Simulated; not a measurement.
# KAsF6: the cost of one run

Method: DFT PBE, scalar-relativistic, plane waves, PAW.

### Step 1. The structure to begin with

Symmetry: R-3, No. 148, trigonal system. The conventional cell has a = 7.348 Å, b = 7.348 Å, c = 7.274 Å, α = 90.00°, β = 90.00°, γ = 120.00°. K (site symmetry -3) is surrounded by 12 F at 2.88 to 2.98 Å. As (site symmetry -3) is surrounded by 6 F at 1.71 Å. Around F (site symmetry 1) lie 1 As at 1.71 Å.

Structure file:

```cif
data_structure
_symmetry_space_group_name_H-M 'P 1'
_symmetry_Int_Tables_number 1
_cell_length_a 4.8864
_cell_length_b 4.8864
_cell_length_c 4.8864
_cell_angle_alpha 97.508
_cell_angle_beta 97.508
_cell_angle_gamma 97.508
_cell_volume 113.38
loop_
_atom_site_label
_atom_site_type_symbol
_atom_site_fract_x
_atom_site_fract_y
_atom_site_fract_z
_atom_site_occupancy
K1 K 0.50000 0.50000 0.50000 1
As1 As 0.00000 0.00000 0.00000 1
F1 F 0.26730 0.22539 0.92160 1
F2 F 0.92160 0.26730 0.22539 1
F3 F 0.22539 0.92160 0.26730 1
F4 F 0.73270 0.77461 0.07840 1
F5 F 0.07840 0.73270 0.77461 1
F6 F 0.77461 0.07840 0.73270 1
```

(A quick probe on a coarse mesh, which set the mesh and smearing, is not shown.)

### Step 3. Coarse relaxation

The input, input.yaml:

```yaml
crystal:
  lattice:
    - [3.6739989896, 2.1211843056, 2.42467]
    - [-3.6739989896, 2.1211843056, 2.42467]
    - [0.0, -4.2423686113, 2.42467]
  atoms:
    - { symbol: K, position: [0.5, 0.5, 0.5] }
    - { symbol: As, position: [0.0, 0.0, 0.0] }
    - { symbol: F, position: [0.2673, 0.22539, 0.9216] }
    - { symbol: F, position: [0.9216, 0.2673, 0.22539] }
    - { symbol: F, position: [0.22539, 0.9216, 0.2673] }
    - { symbol: F, position: [0.7327, 0.77461, 0.0784] }
    - { symbol: F, position: [0.0784, 0.7327, 0.77461] }
    - { symbol: F, position: [0.77461, 0.0784, 0.7327] }
basis:
  ecutwfc: 420
kpoints:
  mp_grid: { grid: [6, 6, 6] }
hamiltonian:
  xc: pbe
scf:
  occupations: { method: gaussian, width: 0.1 }
  lower_state_search: "off"
output:
  forces: true
  stress: true
  eigenvalues: true
relax:
  adjacent_minimum: "off"
  f_tol: 0.04
  max_steps: 70
  cell: { stress_tol: 0.4 }
```

The run is started by

```bash
$ dft run input.yaml --threads 1 --pin off --max-ram 2560MiB --backend cpu --events-out ev --progress --plain --runs-dir out
```

Q: Estimate wall time and peak memory on 1 thread of Arm Neoverse V2, shared host.

About 72 s, with a peak of 0.46 GiB.
